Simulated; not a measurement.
Computed with DFT PBE, scalar-relativistic, plane waves, PAW. Settings of the last relaxation (3-atom cell): 420 eV, 12×12×12 k points, Gaussian smearing of 0.10 eV, no spin polarisation.

Energies over the elements count from the elements' standard structures at the same level, with no fitted energy shifts.

Task: Suggest a trial structure for a trigonal metal made of Se and Y, with a formation energy near −1.13 eV/atom and about 28 Å³ per atom, in a cell of 3 atoms. Its symmetry should be R-3m (No. 166).

Result: Y₂Se, space group R-3m (No. 166). Y has 3 Se at 2.84 Å, 9 Y at 3.69–3.90 Å and 3 Y at 4.13 Å; around Se lie 6 Y at 2.84 Å.

```
Y Se
1.0
     1.94897    1.12524    6.39462
    -1.94897    1.12524    6.39462
     0.00000   -2.25047    6.39462
Y Se
2 1
Direct
  0.75705 0.75705 0.75705
  0.24295 0.24295 0.24295
  0.00000 0.00000 0.00000
```

The volume per atom is 28.05 Å³. The density is 5.07 g/cm³, the energy over the elements is −1.13 eV/atom and the gap on the 12×12×12 mesh of the 3-atom cell is 0 eV (a metal).

The cell was found from a structure generator's guess, not taken from experiment. The answer needn't be unique; the calculation gave this one.

The reference form of Se is held partly by dispersion forces, which this level lacks. A later test with randomly moved atoms came back to the same energy, though modes that don't fit the test's cell weren't probed.

Time and hardware: of two of the runs behind this (PBE cell relaxation; inputs of 3 atoms), the shorter took 22 s of wall time and the longer 2.5 min, on one thread of Arm Neoverse V1. Launch command: `dft run input.yaml --threads 1 --pin off --max-ram 2560MiB --backend cpu --events-out ev --progress --plain --runs-dir out`. The hosts were shared with other jobs. The program was a development build.
